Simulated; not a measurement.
## ScF$_{3}$: settings compared

input.yaml:

```yaml
crystal:
  lattice:
    - [5.646573, 0.0, 0.0]
    - [-2.823287, 4.890077, 0.0]
    - [-2.823287, 1.630022, 4.725433]
  atoms:
    - { symbol: F, position: [0.8103, 0.75, 0.75] }
    - { symbol: F, position: [0.25, 0.3103, 0.75] }
    - { symbol: F, position: [0.6897, 0.1897, 0.75] }
    - { symbol: F, position: [0.1897, 0.25, 0.25] }
    - { symbol: F, position: [0.75, 0.6897, 0.25] }
    - { symbol: F, position: [0.3103, 0.8103, 0.25] }
    - { symbol: Sc, position: [0.0, 0.0, 0.0] }
    - { symbol: Sc, position: [0.5, 0.5, 0.5] }
  symmetry: { tolerance: 0.0003 }
kpoints:
  mp_grid: { grid: [4, 4, 4], shift: [0, 0, 0] }
magnetization:
  spin_polarized: false
scf:
  occupations: { method: fermi_dirac, width: 0.0485 }
hamiltonian:
  pseudopotentials: { kind: paw }
  xc: r2scan
basis:
  ecutwfc: 500
output:
  forces: true
  stress: true
  eigenvalues: true
```

The command:

```bash
dft run input.yaml --threads 1 --pin off --max-ram 2560MiB --backend cpu --events-out ev --progress --plain --runs-dir out
```

Origin of the cell: a known structure type with other elements, at an estimated volume, so it need not be a known compound.

Output of this run (shortened):

```
Warning: crystal.lattice misses the space group found at crystal.symmetry.tolerance 3.0e-4 in a digit that the deck types, which is why this is a warning: making the lattice exact moves one o […]
Pseudopotentials: kind: paw
Pseudopotential: F, paw, valence charge 7, recommended cutoff 500 eV (meta_gga), F.paw
Pseudopotential: Sc, paw, valence charge 11, recommended cutoff 500 eV (meta_gga), Sc.paw
Functional definition: r2SCAN
  exchange = r2scan_x(k0 = k0, k1 = k1, a1 = a1)
  correlation = r2scan_c
Crystal: 8 atoms, lattice volume = 130.479 Å³
Basis set: ecut = 500 eV, 3353 PW (Γ), exchange–correlation on 180×180×180 points (64 copies of the dense FFT grid, shifted against one another)
Bands: 40, of which v1, the nominal top of the filled ones, is band 32 counted from 1 (31 counted from 0)
Symmetry: 12 space group operations
[… 8 lines left out …]
Initial density: superposition of atomic densities (neutral atoms: chi_scale 0, normalization atom), corrected by the library's trained network
Functional: x = r2scan, c = r2scan; τ floored in thin density (d = 2e-4 eV/Å³)
SCF iter   1: F=—  HF=-9156.281213 eV  Δρ=1.34e-2  dr2=2.41e-1  dr2_τ=2.27e-1
SCF iter   2: F=—  HF=-9156.351953 eV  Δρ=5.51e-3  dr2=1.36e-2  dr2_τ=5.90e-3  defer=26
SCF iter   3: F=—  HF=-9156.349957 eV  Δρ=2.04e-3  dr2=3.19e-3  dr2_τ=4.81e-4  defer=13
SCF iter   4: F=—  HF=-9156.349427 eV  Δρ=3.72e-4  dr2=7.43e-5  dr2_τ=2.34e-5  defer=13
SCF iter   5: F=—  HF=-9156.349572 eV  Δρ=4.33e-5  dr2=2.19e-6  dr2_τ=3.26e-7  defer=13
SCF iter   6: F=—  HF=-9156.349575 eV  Δρ=1.23e-5  dr2=1.99e-7  dr2_τ=1.56e-8  defer=13
SCF iter   7: F=-9156.349575 eV  HF=-9156.349575 eV  Δρ=1.85e-6  dr2=7.12e-9  dr2_τ=1.99e-10
SCF 1 converged in 7 iterations: F = -9156.349575 eV  dr2 = 7.12e-9
SCF converged after 7 iterations
Free energy (F): -9156.349575 eV
Harris-Foulkes:  -9156.349575 eV  (|F-HF|=2.58e-8)
Internal energy: -9156.349575 eV  (E = F + TS)
E sigma→0 (E₀):  -9156.349575 eV
Fermi energy:    2.561983 eV
--- Per-component energies (eV) ---
  E_band       = -848.253625
  E_kinetic    = 1768.847904
  E_local      = -6592.056355  (includes V_loc(G=0)·N_el)
  E_nonlocal   = 586.496939
  E_hartree    = 2477.130659
  E_xc         = -678.620163
  E_vxc        = -985.764641  (∫ρ·V_xc dr)
  E_paw        = -3141.488997  (= ΣΔE_a)
  E_vpaw       = -651.472974  (= ΣTr[D̂ρ^β])
  E_aug_tail   = 0.006051  (compensation charges beyond the density's cutoff)
  E_vtau       = 71.429271  (kinetic-family band-sum trace: ∫τ·v_τ [+ j·A + Jᵃ·Aᵃ] dr)
  E_ewald      = -3576.000281
  E_core_change = -0.665333  (= ΣΔE_core)
  E_smearing   = -0.000000  (= −TS)
  Σ components = -9156.349575   (vs F -9156.349575, Δ=0.00e0)
--- Forces (eV/Å), atoms counted from 1 ---
  atom   1  F     -0.116187    -0.000000    -0.000000
  atom   2  F      0.058094    -0.100621    -0.000000
  atom   3  F      0.058094     0.100621     0.000000
  atom   4  F      0.116187     0.000000     0.000000
  atom   5  F     -0.058094     0.100621     0.000000
  atom   6  F     -0.058094    -0.100621    -0.000000
  atom   7  Sc     0.000000     0.000000     0.000000
  atom   8  Sc    -0.000000    -0.000000     0.000000
  max |Σ_I F_I| component: 1.39e-17 eV/Å
--- Stress (GPa, compression-positive) ---
       -3.526458      -0.000000       0.000000
       -0.000000      -3.526458       0.000000
        0.000000       0.000000      -3.637109
  P = ⅓ Tr σ = -3.5633 GPa (-35.633 kbar)
```

The same input was run again with these changes:

1. `scf.occupations.method` fermi_dirac → gaussian; `scf.occupations.width` 0.0485 → 0.2
2. `scf.mixing.preconditioner` default → none; `hamiltonian.xc` r2scan → lda; `basis.ecutwfc` 500 → "700 eV"
3. `scf.mixing.algorithm` default → anderson; `scf.mixing.beta` default → 0.9; `scf.mixing.ndim` default → 8; `magnetization` { spin_polarized: false } → { spin_polarized: true } (starts: ferro); typed moments: F1 3, F2 1, F3 2, F4 2, F5 3, F6 2, Sc7 3, Sc8 2
4. `basis.ecutwfc` 500 → "40 Ry/bohr"; `scf.max_iter` default → 80

| run | end | SCF iterations | P (GPa) | max force component (eV/Å) | moment (μB) | ΔE(σ→0) (meV/atom) |
| --- | --- | --- | --- | --- | --- | --- |
| base | converged | 7 | -3.56 | 0.116 | – | 0 |
| 1 | converged | 7 | -3.56 | 0.116 | – | 0.00 |
| 2 | converged | 6 | -7.48 | 0.238 | – | – |
| 3 | converged | 12 | -3.56 | 0.116 | 0.00 | 0.00 |
| 4 | input refused | 0 | – | – | – | – |

Energies are compared only where functional, datasets, charge and starting cell are the same.

Run 1: wide smearing.
Run 3: a starting moment was lost; typed moments were cut to what the open shells hold.

The base run ran for 8.4 s of wall time on 1 CPU thread(s) of a shared host, from the program's own first density.
